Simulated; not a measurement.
# Structures of Ca$_{3}$Cu: which is lowest?

Plane-wave DFT with scalar-relativistic PAW potentials, cutoff 420 eV, Γ-centred meshes chosen by cell and gap, Gaussian smearing with energies taken to zero width. Every cell was relaxed (cell and atoms) in a run of its own, within the symmetry of its start. Functional: PBE.

Relaxed structures (starts from databases or built by putting these elements on another compound's sites):
A. P6_3/mmc, 8 atoms in the computed cell, a = 7.107 Å, c = 5.639 Å; sites (symmetry × multiplicity) Ca mm2 × 6, Cu -6m2 × 2; start: built
B. Fm-3m, 4 atoms in the computed cell, a = 7.895 Å; sites (symmetry × multiplicity) Ca -43m × 8 + m-3m × 4, Cu m-3m × 4; start: built

Q: Rank them by energy. Could pressure change the order?

A:
| structure | group | E − E(lowest) (meV/atom) | V (Å³/atom) | gap on mesh (eV) |
| --- | --- | --- | --- | --- |
| A | P6_3/mmc | 0.0 | 30.84 | 0.00 |
| B | Fm-3m | 74 | 30.76 | 0.00 |

A is lowest, 74 meV/atom under B. The two lowest differ in volume by under 3 %, too little for a first-order estimate of what pressure does to that pair (other pairs aren't weighed here); with rigid cells even 3 % in favour of the higher one would need about 13 GPa. Other structures may lie lower than all of these, and vibrations aren't counted.

Timing: of two timed runs behind this (PBE cell relaxation; inputs of 4 to 8 atoms), the shorter took 25 s of wall time and the longer 2.6 min, on one thread of Arm Neoverse V1 or Intel Xeon Platinum 8488C (Sapphire Rapids). The hosts were shared, so the times are rough. The program was a development build.
